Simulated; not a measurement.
Here is an unrelaxed guess for Mg3NiS4.

```
Mg Ni S
1.0
    -2.68858    2.68858    5.37717
     2.68858   -2.68858    5.37717
     2.68858    2.68858   -5.37717
Mg Ni S
3 1 4
Direct
  0.75000 0.25000 0.50000
  0.00000 0.00000 0.00000
  0.25000 0.75000 0.50000
  0.50000 0.50000 0.00000
  0.87500 0.37500 0.00000
  0.12500 0.12500 0.50000
  0.37500 0.87500 0.00000
  0.62500 0.62500 0.50000
```

The calculation used DFT PBE, scalar-relativistic, plane waves, PAW. Plane waves to 420 eV, a k mesh through Γ of 4×4×4 on the computed 8-atom cell and Gaussian smearing (0.10 eV); collinear spin from starting moments 0.0 0.0 0.0 2.0 0.0 0.0 0.0 0.0 μB.

Energies over the elements count from the elements' standard structures at the same level, with no fitted energy shifts.

Q: How far from equilibrium is it?

A: The pressure is 9.0 GPa (the mean over three directions, positive in compression), the largest force is 1.24 eV/Å, and the energy is −0.93 eV/atom against the elements. The shortest distance is 2.33 Å.

Q: How much does it gain on relaxing, and where does it end?

A: Relaxing gains under 0.1 eV/atom (the start's value is from the coarse mesh, so the gain is rough) in 8 ionic steps and ends at −1.02 eV/atom on the finer mesh. The symmetry stays I-42m (No. 121). The volume per atom grows by 12.0 %, from 19.4 to 21.8 Å³. The shortest distance goes from 2.33 Å (Mg–S and Ni–S) to 2.29 Å (Ni–S). Conventional cell: a = 5.592 Å, c = 11.137 Å. Around Mg on a site of symmetry -4 lie 4 S at 2.46 Å; Ni is surrounded by 4 S at 2.29 Å; S is surrounded by 1 Ni at 2.29 Å and 3 Mg at 2.46–2.47 Å; 1 more site not described.

The last run used collinear spin, a 10×10×10 mesh for its 8-atom cell and Gaussian smearing of 0.10 eV. No Hubbard U is applied to the 3d shell of Ni. The reference form of S is held partly by dispersion forces, which this level lacks. Another magnetic order may lie lower. The relaxation can't lower the symmetry of the start. A structure relaxed within its symmetry needn't be a true minimum.

Wall-clock times with 8 atoms in the input, where recorded: PBE single point, 7.7 s; PBE cell relaxation (2 runs), 29 s to 2.6 min each. They ran on 4 threads of Arm Neoverse V1. Launch command: `dft run input.yaml --threads 4 --pin off --max-ram 8192MiB --backend cpu --events-out ev --progress --plain --runs-dir out`. Each time covers all that its run computed. The hosts were shared with other jobs. The program was a development build.
